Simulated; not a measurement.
Method: r2SCAN, no spin polarisation; PAW, plane waves to 500 eV, 6×6×6 Γ-centred mesh, fermi-dirac occupations (width 0.1 eV), atoms fixed.

Computed maps in the lattice plane spanned by a (left to right, 5.25 Å, 16 points from zero) and b (bottom to top, 5.25 Å, 16 points from zero), 60° apart, at height 0.775 along c. The fields are smooth PAW ones with compensation charges, not the true ones near nuclei.

Valence density. Digits on a logarithmic scale: 0 up to 0.03 e/Å³, each further digit a factor of 1.6, 9 from 1.3 e/Å³ up:
```
5432002599999666
6553201379999756
6776521247999755
6899853234677644
5899985333344433
3799997433332211
1489998533332100
0247998532333320
1013565422245543
4100233211246886
7410000000247999
9730000000137999
9951001232235899
9962002466534699
8753003689865568
6542003699997556
```

ELF. Ten even steps from '0' (0.00) to '9' (0.83):
```
1000000698589212
1111000289779511
1466410028999710
2899961001588610
2897994000023300
1796598100000000
0599899400000000
0069999500000000
0005787400013542
5000233100027998
9600000000038999
9940000000027977
8971000221004985
9972003677400499
8862003899951026
2320002899994111
```

Q: The cell is CdMoF6. Which atoms lie within 0.2 Å of this plane, and where (fractions of a and b)?

A: F at (0.22, 0.63), F at (0.93, 0.22), F at (0.63, 0.93). The whole cell:
```
Cd Mo F
1.0
     2.62401    4.54492    0.00000
    -2.62401    4.54492    0.00000
     0.00000   -3.02995    4.79027
Cd Mo F
1 1 6
Direct
  0.50000 0.50000 0.50000
  0.00000 0.00000 0.00000
  0.22000 0.63000 0.77500
  0.92500 0.22000 0.77500
  0.63000 0.92500 0.77500
  0.78000 0.37000 0.22500
  0.07500 0.78000 0.22500
  0.37000 0.07500 0.22500
```

Origin: a known structure type with other elements, at an estimated volume, so it need not be a known compound. Caveats: many states at the Fermi level without spin polarisation, so a magnetic state may lie lower; atoms or cell far from equilibrium.

The run behind this (8 atoms in its input) needed 63 s of wall time on one thread (processor not recorded). Command: `dft run input.yaml --threads 1 --pin off --max-ram 2560MiB --backend cpu --events-out ev --progress --plain --runs-dir out`. The program was a development build.
